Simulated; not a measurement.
This run works on a generated trial structure, not on a known crystal.

Input and command of a plane-wave DFT calculation:

```yaml
crystal:
  lattice:
    - [4.57003805, 0.0, 0.0]
    - [-2.28501902, 3.95776904, 0.0]
    - [0.0, 0.0, 3.6469716]
  atoms:
    - { symbol: Ni, position: [0.0, 0.0, 0.0], spin: 2.0 }
    - { symbol: W, position: [0.66666667, 0.33333333, 0.0] }
    - { symbol: O, position: [0.33333333, 0.66666667, 0.0] }
    - { symbol: O, position: [0.66442666, 0.83221333, 0.5] }
    - { symbol: O, position: [0.16778667, 0.83221333, 0.5] }
    - { symbol: O, position: [0.16778667, 0.33557334, 0.5] }
basis:
  ecutwfc: 420
kpoints:
  mp_grid: { grid: [3, 3, 3] }
hamiltonian:
  xc: pbe
scf:
  occupations: { method: gaussian, width: 0.15 }
  lower_state_search: "off"
output:
  forces: true
  stress: true
  eigenvalues: true
  populations: true
magnetization:
  spin_polarized: true
relax:
  adjacent_minimum: "off"
  f_tol: 0.08
  max_steps: 16
  cell: { stress_tol: 0.8 }
```

```bash
dft run input.yaml --threads 1 --pin off --max-ram 2560MiB --backend cpu --events-out ev --progress --plain --runs-dir out
```

Processor: Arm Neoverse V1, 1 thread, on a host shared with other jobs.

Q: Estimate time, memory and problem size.

A: About 88 s, peak memory 0.35 GiB. It solves 35 bands at 6 k points (after reduction by symmetry) with about 1143 plane waves (on the last cell), in 197 SCF iterations over 10 ionic steps.
